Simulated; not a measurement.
What a trial cell of TaGa2 relaxes into

The calculation used DFT r2SCAN, scalar-relativistic, plane waves, PAW.

The start puts TaGa2 on the rutile structure type (P4_2/mnm, No. 136), with Ta in place of Ti, Ga in place of O, at a guessed volume.

Input of the last, converged step (default PAW datasets):

```yaml
crystal:
  lattice:
    - [7.1715812095, 0.0, 0.0]
    - [0.0, 7.1715812095, 0.0]
    - [0.0, 0.0, 2.6170132439]
  atoms:
    - { symbol: Ta, position: [0.0, 0.0, 0.0] }
    - { symbol: Ta, position: [0.5, 0.5, 0.5] }
    - { symbol: Ga, position: [0.2619889429, 0.2619889429, 0.0] }
    - { symbol: Ga, position: [0.2380110571, 0.7619889429, 0.5] }
    - { symbol: Ga, position: [0.7380110571, 0.7380110571, 0.0] }
    - { symbol: Ga, position: [0.7619889429, 0.2380110571, 0.5] }
basis:
  ecutwfc: 500
kpoints:
  mp_grid: { grid: [6, 6, 14] }
hamiltonian:
  xc: r2scan
scf:
  occupations: { method: gaussian, width: 0.1 }
output:
  forces: true
  stress: true
  eigenvalues: true
relax:
  adjacent_minimum: "off"
  f_tol: 0.01
  max_steps: 80
  cell: { stress_tol: 0.05 }
```

Launched as:

```bash
dft run input.yaml --threads 1 --pin off --max-ram 2560MiB --backend cpu --events-out ev --progress --plain --runs-dir out
```

Time: 2.7 min on 1 thread of Intel(R) Xeon(R) 6975P-C (Granite Rapids), on a shared host, peak memory 0.97 GiB.

End of the output:

```
SCF converged after 6 iterations
Free energy (F): -35047.510898 eV
Harris-Foulkes:  -35047.510898 eV  (|F-HF|=0.00e0)
Internal energy: -35047.493296 eV  (E = F + TS)
E sigma→0 (E₀):  -35047.502097 eV
Entropy (-TS):   -0.017603 eV (-2.934 meV/atom)
Fermi energy:    9.444584 eV
--- Per-component energies (eV) ---
  E_band       = -643.886498
  E_kinetic    = 1192.097444
  E_local      = -10229.002300  (includes V_loc(G=0)·N_el)
  E_nonlocal   = 1726.714909
  E_hartree    = 4613.340768
  E_xc         = -657.593975
  E_vxc        = -682.097892  (∫ρ·V_xc dr)
  E_paw        = -24846.427211  (= ΣΔE_a)
  E_vpaw       = -1914.237330  (= ΣTr[D̂ρ^β])
  E_aug_tail   = -0.000011  (compensation charges beyond the density's cutoff)
  E_vtau       = 35.957018  (kinetic-family band-sum trace: ∫τ·v_τ [+ j·A + Jᵃ·Aᵃ] dr)
  E_ewald      = -6842.498079
  E_core_change = -4.124840  (= ΣΔE_core)
  E_smearing   = -0.017603  (= −TS)
  E_closure    = 0.000000  (closes the sum)
  Σ components = -35047.510898   (vs F -35047.510898, Δ=0.00e0)
--- Forces (eV/Å), atoms counted from 1 ---
  atom   1  Ta     0.00000000     0.00000000     0.00000000
  atom   2  Ta     0.00000000     0.00000000     0.00000000
  atom   3  Ga    -0.00015844    -0.00015844     0.00000000
  atom   4  Ga     0.00015844    -0.00015844     0.00000000
  atom   5  Ga     0.00015844     0.00015844     0.00000000
  atom   6  Ga    -0.00015844     0.00015844     0.00000000
  max |Σ_I F_I| component: 8.67e-19 eV/Å
--- Stress (GPa, compression-positive) ---
        0.000884       0.000000       0.000000
        0.000000       0.000884       0.000000
        0.000000       0.000000       0.005202
  P = ⅓ Tr σ = 0.0023 GPa (0.023 kbar)
--- Relaxed structure (4 steps of the walk, 4 accepted, 1 SCFs on fresh bases) ---
  F+E_penalty+E_count = -35047.51089841 eV   max|allowed force component| = 1.584e-4 eV/Å   (the final SCF, on the basis selected at the relaxed cell)
  cell:  # Å, volume = 135.6150 Å³
    - [7.140020, 0.000000, 0.0]
    - [0.000000, 7.140020, 0.0]
    - [0.0, 0.0, 2.660166]
  atoms:
    - { symbol: Ta, position: [0.000000, 0.000000, 0.0] }
    - { symbol: Ta, position: [0.500000, 0.500000, 0.500000] }
    - { symbol: Ga, position: [0.262461, 0.262461, 0.0] }
    - { symbol: Ga, position: [0.237539, 0.762461, 0.500000] }
    - { symbol: Ga, position: [0.737539, 0.737539, 0.0] }
    - { symbol: Ga, position: [0.762461, 0.237539, 0.500000] }
```

Total energies depend on the potentials used, so only differences within one code and one set of settings carry meaning.

The result has space group P4_2/mnm (No. 136). Around Ta lie 6 Ga at 2.65–2.74 Å and 2 Ta at 2.66 Å; Ga has 3 Ta at 2.65–2.74 Å and 2 Ga at 2.66 Å.

Against the elements it lies at 0.37 eV/atom. The zero of energy is the elements' standard structures at the same level; no fitted shifts are applied.

For metals, differences of a few meV/atom aren't resolved. Spin–orbit coupling is left out.

Symmetry constrained the relaxation, so the result can be a saddle point.